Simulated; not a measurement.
# Competing defect configurations in chalcopyrite MgSiP2, charge +1

Calculated with an electronic-structure code (density functional theory, PAW, plane waves); no spin–orbit coupling unless a column names it. Supercell Mg15GaSi15P32, charge +1, a = 11.466 Å, b = 11.466 Å, c = 10.082 Å, α = 90.00°, β = 90.00°, γ = 90.00°, the single k point (¼, ¼, ¼) without its symmetry partners. All starts hold the same atoms, so total energies compare directly. Each was relaxed with PBEsol in a fixed cell.

Starts (places in fractions of the cell):
- start 1: Ga started on a Mg site and a Si vacancy, 9.55 Å apart on the ideal sites at (0.500, 0.250, 0.250; 0.000, 0.750, 0.750)
- start 2: Ga started on a Mg site and a Si vacancy, 5.04 Å apart on the ideal sites at (0.500, 0.250, 0.250; 0.500, 0.250, 0.750)
- start 3: Ga started on a Mg site and a Si vacancy, 3.82 Å apart on the ideal sites at (0.500, 0.250, 0.250; 0.500, 0.000, 0.500)
- start 4: Ga started on a Mg site and a Si vacancy, 4.05 Å apart on the ideal sites at (0.500, 0.250, 0.250; 0.250, 0.000, 0.250)

Q: Which start is likely to end lowest, and by about how much?

A: PBEsol: start 2, by 0.14 eV over the next.

```
  start  PBEsol energy above the lowest (eV)  moment (μB; PBEsol)    nearest atoms at the end (Å)
start 1                                 0.87                  0.0  P 2.41, P 2.41, P 2.41, P 2.42
start 2                                 0.00                  0.0  P 2.41, P 2.43, P 2.44, P 2.45
start 3                                 0.91                  0.0  P 2.36, P 2.45, P 2.46, P 2.46
start 4                                 0.14                  0.0  P 2.44, P 2.45, P 2.46, P 2.46
```

By PBEsol the Boltzmann weight of the second against the lowest is about 0.2 at 1000 K, before site counts and vibrations. In start 2 the two lie half a cell apart, so each meets a partner on both sides. In start 2, start 3, start 4 an atom moved over 1.2 Å, so the end is another structure than the start's name says.

Nearest atoms count from the first placed atom, else from the first vacant site. Each end is a point of small forces, not tested as a minimum, and a lower structure may exist that no start reached.

Cost: 4 timed runs behind this (inputs of 63 atoms) took 10 to 26 s of wall time each, on one NVIDIA GB200 GPU, with 8 threads of Arm Neoverse V2. Launch command: `dft run in.yaml --threads 8 --pin off --max-ram 118750MiB --runs-dir r --events-out ev --progress --plain --backend cuda --devices 0, --max-vram 170GiB`. The hosts were shared, so the times are rough. The program was a development build.
